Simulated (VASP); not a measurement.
Write the native input for VASP 6.6.1 that does the following.

| Property | Result |
| --- | --- |
| Task | band structure |
| Functional | LDA |
| Potentials or basis | VASP PAW LDA potentials, release 64 (In_d, As) |
| Cutoff | 520 eV |
| k mesh | 7 × 5 × 7 |
| Occupations | gaussian, width 0.02 eV |
| Spin | no spin polarisation |
| Further INCAR settings | ALGO = Normal; EDIFF = 1e-07 |

The structure of InAs lies in POSCAR:

```
InAs                                    
1.0
    4.1921905345      0.0000000000      0.0000000000
    0.0000000000      5.9286527100      0.0000000000
    0.0000000000      0.0000000000      4.3256079650
  In              As            
     2     2
Direct
     0.0000000000000000    0.0029555753134194    0.0000000000000000
     0.5000000000000000    0.5029555753134194    0.5000000000000000
     0.0000000000000000    0.2470444246865806    0.5000000000000000
     0.5000000000000000    0.7470444246865806    0.0000000000000000
```

The cell was built by a generator and isn't the measured one.

The input as run:

INCAR

```
PREC = Accurate
ENCUT = 520
EDIFF = 1E-7
ISMEAR = 0
SIGMA = 0.02
LREAL = F
LASPH = T
NELM = 100
ALGO = Normal
ISIF = 2
LWAVE = F
LCHARG = F
```

KPOINTS

```
regular mesh
0
Gamma
  7 5 7
```

KPOINTS_OPT

```
path GXSYGZURTZ,YT,UX,SR
20
line-mode
reciprocal
 0.0000000000  0.0000000000  0.0000000000  G
-0.5000000000  0.0000000000  0.0000000000  X

-0.5000000000  0.0000000000  0.0000000000  X
-0.5000000000  0.0000000000 -0.5000000000  S

-0.5000000000  0.0000000000 -0.5000000000  S
 0.0000000000  0.0000000000 -0.5000000000  Y

 0.0000000000  0.0000000000 -0.5000000000  Y
 0.0000000000  0.0000000000  0.0000000000  G

 0.0000000000  0.0000000000  0.0000000000  G
 0.0000000000 -0.5000000000  0.0000000000  Z

 0.0000000000 -0.5000000000  0.0000000000  Z
-0.5000000000 -0.5000000000  0.0000000000  U

-0.5000000000 -0.5000000000  0.0000000000  U
-0.5000000000 -0.5000000000 -0.5000000000  R

-0.5000000000 -0.5000000000 -0.5000000000  R
 0.0000000000 -0.5000000000 -0.5000000000  T

 0.0000000000 -0.5000000000 -0.5000000000  T
 0.0000000000 -0.5000000000  0.0000000000  Z

 0.0000000000  0.0000000000 -0.5000000000  Y
 0.0000000000 -0.5000000000 -0.5000000000  T

-0.5000000000 -0.5000000000  0.0000000000  U
-0.5000000000  0.0000000000  0.0000000000  X

-0.5000000000  0.0000000000 -0.5000000000  S
-0.5000000000 -0.5000000000 -0.5000000000  R
```

Potentials or basis: VASP PAW LDA potentials, release 64 (In_d, As).

Command:

```console
$ cat potpaw_LDA.64/In_d/POTCAR potpaw_LDA.64/As/POTCAR > POTCAR
$ mpirun -np 1 vasp_std > vasp.out
```

It gave:

```
Pressure                : 1.3 GPa
Band gap along the path : none (metal or under the smearing width)
```

Caveat: spin-orbit coupling is left out, which moves the levels of the heavy elements.

Run time: 3.8 min on 1 thread of Intel(R) Xeon(R) Platinum 8375C CPU @ 2.90GHz (Ice Lake), with other jobs on the host, peak memory 0.3 GiB.
